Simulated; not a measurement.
Theory: DFT PBE, scalar-relativistic, plane waves, PAW. Settings: cutoff 420 eV, Γ-centred meshes spaced at most about 0.3 Å⁻¹, and about 0.25 Å⁻¹ or finer for metals (2π included), Gaussian smearing. No spin polarisation.

All energies are static (0 K, no zero-point motion).

Compare these two cells of Be3CdS2, each relaxed at this level.

A.

```xyz
6
Lattice="5.7068 0.0000 0.0000 -2.8534 4.9422 0.0000 0.0000 0.0000 3.0600" Properties=species:S:1:pos:R:3 pbc="T T T"
Be    2.8534    0.0000    1.5300
Be    1.4267    2.4711    1.5300
Be   -1.4267    2.4711    1.5300
Cd    0.0000    0.0000    0.0000
S     0.0000    3.2948    0.0000
S     2.8534    1.6474    0.0000
```

B.

```xyz
6
Lattice="5.5976 0.0000 0.0000 -2.7988 4.8477 0.0000 0.0000 0.0000 3.1419" Properties=species:S:1:pos:R:3 pbc="T T T"
Be    1.3994    2.4238    1.5710
Be    2.7988    0.0000    1.5710
Be   -1.3994    2.4238    1.5710
Cd    0.0000    0.0000    1.5710
S     2.7988    1.6159    0.0000
S     0.0000    3.2318    0.0000
```

Question: Which would you expect to be lower, and how large is the difference?

Answer: B is lower, by 126 meV/atom. A has space group P6/mmm (No. 191), 14.4 Å³/atom and no gap on its mesh; B has space group P6/mmm (No. 191), 14.2 Å³/atom and no gap. Counting S atoms around Be and Cd (those within 1.25 times the shortest such distance or 1.15 times the sum of covalent radii; the shortest distance is added where it is long for a bond), A has Be 4, Cd 6 from 3.3 Å and B has Be 4, Cd 12 from 3.6 Å. Even the lower one lies +0.04 eV/atom against the reference forms of the elements (uncorrected), so neither is stable at this level. In A, Be has 4 S at 2.25 Å, 4 Be at 2.85 Å, 2 Be at 3.06 Å and 4 Cd at 3.24 Å; Cd has 2 Cd at 3.06 Å, 12 Be at 3.24 Å and 6 S at 3.29 Å; S has 6 Be at 2.25 Å, 2 S at 3.06 Å, 3 S at 3.29 Å and 3 Cd at 3.29 Å. In B, around Be lie 4 S at 2.25 Å, 2 Cd at 2.80 Å and 4 Be at 2.80 Å; around Cd lie 6 Be at 2.80 Å and 2 Cd at 3.14 Å; S is surrounded by 6 Be at 2.25 Å. Both come from invented guesses. Shaken at random and relaxed again, B falls into a cell with space group P2_12_12 (No. 18), 0.35 eV/atom lower and the lowest form computed, so it is a saddle point or a shallow minimum.

Cells without such a test can be saddle points. Some types were kept out of the candidates beforehand, so the set may lack a known form.
